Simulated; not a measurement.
A 12-atom cell of ZrO2 built on polar orthorhombic HfO2 (relaxed group Pca2_1) at its r2SCAN geometry, run in a PAW code at 3 levels of theory. Values at 0 K without nuclear motion; no magnetic order is allowed, and the phase may be a hypothetical one.

The PBE+SOC input:
```yaml
crystal:
  lattice:
    - [5.2866193723, 0.0, 0.0]
    - [0.0, 5.0726373705, 0.0]
    - [0.0, 0.0, 5.0980717402]
  atoms:
    - { symbol: Zr, position: [0.0305640026, 0.2664700852, 0.2408771936] }
    - { symbol: Zr, position: [0.4694359974, 0.2664700852, 0.7408771936] }
    - { symbol: Zr, position: [0.5305640026, 0.7335299148, 0.2408771936] }
    - { symbol: Zr, position: [0.9694359974, 0.7335299148, 0.7408771936] }
    - { symbol: O, position: [0.3658957124, 0.0677918545, 0.3824811259] }
    - { symbol: O, position: [0.1341042876, 0.0677918545, 0.8824811259] }
    - { symbol: O, position: [0.7294396056, 0.4636252724, 0.4896416804] }
    - { symbol: O, position: [0.7705603944, 0.4636252724, 0.9896416804] }
    - { symbol: O, position: [0.2705603944, 0.5363747276, 0.9896416804] }
    - { symbol: O, position: [0.2294396056, 0.5363747276, 0.4896416804] }
    - { symbol: O, position: [0.8658957124, 0.9322081455, 0.3824811259] }
    - { symbol: O, position: [0.6341042876, 0.9322081455, 0.8824811259] }
kpoints:
  mp_grid: { grid: [6, 6, 6] }
  band_path:
    path:
      - [0.0, 0.0, 0.0]
      - [0.5, 0.0, 0.0]
      - [0.5, 0.5, 0.0]
      - [0.0, 0.5, 0.0]
      - [0.0, 0.0, 0.5]
      - [0.5, 0.0, 0.5]
      - [0.5, 0.5, 0.5]
      - [0.0, 0.5, 0.5]
      - [0.0, -0.005208, 0.0]
      - [0.05, 0.5, 0.0]
    npoints: 1
hamiltonian:
  xc: pbe
scf:
  occupations: { method: fixed }
  n_extra_bands: 14
magnetization:
  noncollinear: true
  spin_orbit: true
output:
  forces: true
  stress: true
  eigenvalues: true
```

Main results, then, where recorded, the levels near the gap in eV from the Fermi energy (columns number the bands from 0), one row a point of the path (Γ, X, S, Y, Z, U, R, T, Y–Γ (0.99), S–Y (0.90)):
```
Crystal: 12 atoms, lattice volume = 136.716 Å³
Symmetry: 4 space group operations + 4 with time reversal
Magnetic group: BNS 29.100 (UNI 198)
```
```
Basis set: ecut = 420 eV, 2649 PW (Γ)
k-points: 64 of 216 (time reversal used)
SCF 1 converged in 9 iterations: F = -21299.248984 eV  dr2 = 1.59e-8
Free energy (F): -21299.248984 eV
Fermi energy:    11.093038 eV
--- Forces (eV/Å), atoms counted from 1 ---
  atom   1  Zr      0.00570      0.00410      0.03456
  atom   2  Zr    -0.00570      0.00410      0.03456
  atom   3  Zr      0.00570    -0.00410      0.03456
  atom   4  Zr    -0.00570    -0.00410      0.03456
  atom   5  O       0.01021      0.00086    -0.00467
  atom   6  O     -0.01021      0.00086    -0.00467
  atom   7  O       0.00571    -0.02509    -0.02991
  atom   8  O     -0.00571    -0.02509    -0.02991
  atom   9  O     -0.00571      0.02509    -0.02991
  atom  10  O       0.00571      0.02509    -0.02991
  atom  11  O       0.01021    -0.00086    -0.00467
  atom  12  O     -0.01021    -0.00086    -0.00467
--- Stress (GPa, compression-positive) ---
        3.743831       0.000000       0.000000
        0.000000       3.695629       0.000000
        0.000000       0.000000       3.623570
  P = ⅓ Tr σ = 3.6877 GPa (36.877 kbar)
```

The PBE+SOC gap is indirect, 3.89 eV (Y–Γ (0.99 of the way from Y) to Y), below the direct gap of 4.00 eV at S–Y (0.90 of the way from S).

r2SCAN. Against the first input these blocks differ (the band path and keys that only write files left aside):
```yaml
hamiltonian:
  xc: r2scan
scf:
  occupations: { method: fixed }
  n_extra_bands: 7
```
(magnetization left out)

```
Basis set: ecut = 500 eV, 3487 PW (Γ)
k-points: 64 of 216 (time reversal used)
SCF 1 converged in 8 iterations: F = -21352.710079 eV  dr2 = 1.42e-8
Free energy (F): -21352.710079 eV
Fermi energy:    10.760784 eV
--- Forces (eV/Å), atoms counted from 1 ---
  atom   1  Zr      0.00064    -0.00103      0.00043
  atom   2  Zr    -0.00064    -0.00103      0.00043
  atom   3  Zr      0.00064      0.00103      0.00043
  atom   4  Zr    -0.00064      0.00103      0.00043
  atom   5  O     -0.00019    -0.00129    -0.00041
  atom   6  O       0.00019    -0.00129    -0.00041
  atom   7  O       0.00027    -0.00001    -0.00005
  atom   8  O     -0.00027    -0.00001    -0.00005
  atom   9  O     -0.00027      0.00001    -0.00005
  atom  10  O       0.00027      0.00001    -0.00005
  atom  11  O     -0.00019      0.00129    -0.00041
  atom  12  O       0.00019      0.00129    -0.00041
--- Stress (GPa, compression-positive) ---
        0.007746       0.000000       0.000000
        0.000000       0.008204       0.000000
        0.000000       0.000000       0.011355
  P = ⅓ Tr σ = 0.0091 GPa (0.091 kbar)
```
```tsv
band_45	band_46	band_47	band_48	band_49	band_50
-0.267	-0.118	0.000	4.928	4.952	5.147
-0.662	-0.420	-0.420	5.081	5.081	5.421
-0.700	-0.462	-0.462	4.724	4.724	4.967
-0.398	-0.184	-0.116	4.404	4.828	4.928
-0.369	-0.260	-0.260	4.561	4.561	5.094
-0.695	-0.695	-0.695	5.029	5.029	5.029
-0.829	-0.829	-0.829	4.615	4.615	4.615
-0.927	-0.372	-0.372	4.495	4.495	4.789
-0.267	-0.118	0.000	4.928	4.952	5.146
-0.397	-0.221	-0.107	4.408	4.827	4.921
```

The r2SCAN gap is indirect, 4.40 eV (Γ to Y), below the direct gap of 4.52 eV at S–Y (0.90 of the way from S). The mean stress is close to zero (0.01 GPa).

Task: In the first input these blocks are replaced (the band path and keys that only write files left aside):
```yaml
kpoints:
  mp_grid: { grid: [4, 4, 4] }
hamiltonian:
  xc: hse06
scf:
  occupations: { method: fixed }
  n_extra_bands: 7
```
(magnetization left out)
What comes out?

Result:
```
Basis set: ecut = 420 eV, 2649 PW (Γ)
k-points: 27 of 64 (time reversal used)
SCF 1 stopped early in 3 iterations: F = -21295.822399 eV  dr2 = 6.63e-4
Exchange kernel: α = 0.2500, screened, ω = 0.2079 Å⁻¹, Wigner–Seitz truncation, v(0) = 1045.7665 eV·Å³, q-mesh 4×4×4
SCF 2 stopped early in 7 iterations: F = -21304.467861 eV  dr2 = 2.47e-5
hybrid outer 1: dexx = +7.648e-2 eV, tail = 1.45e-4 eV
SCF 3 converged in 5 iterations: F = -21304.467648 eV  dr2 = 5.63e-9
hybrid outer 2: dexx = +7.900e-6 eV, tail = 3.51e-8 eV, Δε = 2.94e-3 eV, ΔF = 3.74e-3 eV/Å
Free energy (F): -21304.467649 eV
Fermi energy:    10.036677 eV
--- Forces (eV/Å), atoms counted from 1 ---
  atom   1  Zr      0.05563    -0.05201    -0.04861
  atom   2  Zr    -0.05563    -0.05201    -0.04861
  atom   3  Zr      0.05563      0.05201    -0.04861
  atom   4  Zr    -0.05563      0.05201    -0.04861
  atom   5  O     -0.01438    -0.01095      0.02311
  atom   6  O       0.01438    -0.01095      0.02311
  atom   7  O     -0.01642      0.06327      0.02551
  atom   8  O       0.01642      0.06327      0.02551
  atom   9  O       0.01642    -0.06327      0.02551
  atom  10  O     -0.01642    -0.06327      0.02551
  atom  11  O     -0.01438      0.01095      0.02311
  atom  12  O       0.01438      0.01095      0.02311
--- Stress (GPa, compression-positive) ---
       -2.650153       0.000000       0.000000
        0.000000      -2.746962       0.000000
        0.000000       0.000000      -2.486110
  P = ⅓ Tr σ = -2.6277 GPa (-26.277 kbar)
```
```tsv
band_45	band_46	band_47	band_48	band_49	band_50
-0.265	-0.114	0.000	6.067	6.125	6.330
-0.691	-0.430	-0.430	6.244	6.244	6.602
-0.733	-0.475	-0.475	5.820	5.820	6.108
-0.419	-0.187	-0.130	5.512	5.962	6.078
-0.376	-0.277	-0.277	5.688	5.688	6.266
-0.724	-0.724	-0.724	6.185	6.185	6.185
-0.872	-0.872	-0.872	5.729	5.729	5.729
-0.953	-0.396	-0.396	5.599	5.599	5.926
-0.265	-0.114	0.000	6.067	6.125	6.330
-0.418	-0.229	-0.117	5.516	5.961	6.070
```
The HSE06 gap is indirect, 5.51 eV (Γ to Y), below the direct gap of 5.63 eV at S–Y (0.90 of the way from S). With the atoms held, the mean pressure is -2.6 GPa (compression positive). (The program warns that its thresholds are loose for a hybrid's stress.)

The hybrids run on coarser meshes, which limits their stresses and small splittings of levels.

Totals of different functionals, or with and without spin-orbit coupling, can't be compared.

Only the levels marked +SOC include spin-orbit coupling.

The meshes of the hybrids are coarse, so their gaps aren't converged to the digits shown.

Time and hardware: 6 timed runs behind this (inputs of 12 atoms) took 8.7 s to 2.2 min of wall time each (median 31 s), on one NVIDIA H100 GPU, with 2 threads of AMD EPYC 7R13 (Zen 3). For example: r2SCAN single point, 8.7 s; PBE band structure, 8.8 s; r2SCAN relaxation, 21 s; PBE relaxation, 55 s; HSE06 single point, 2.2 min. This isn't a like-for-like benchmark. The hosts were shared, so the times are rough. The program was a development build.
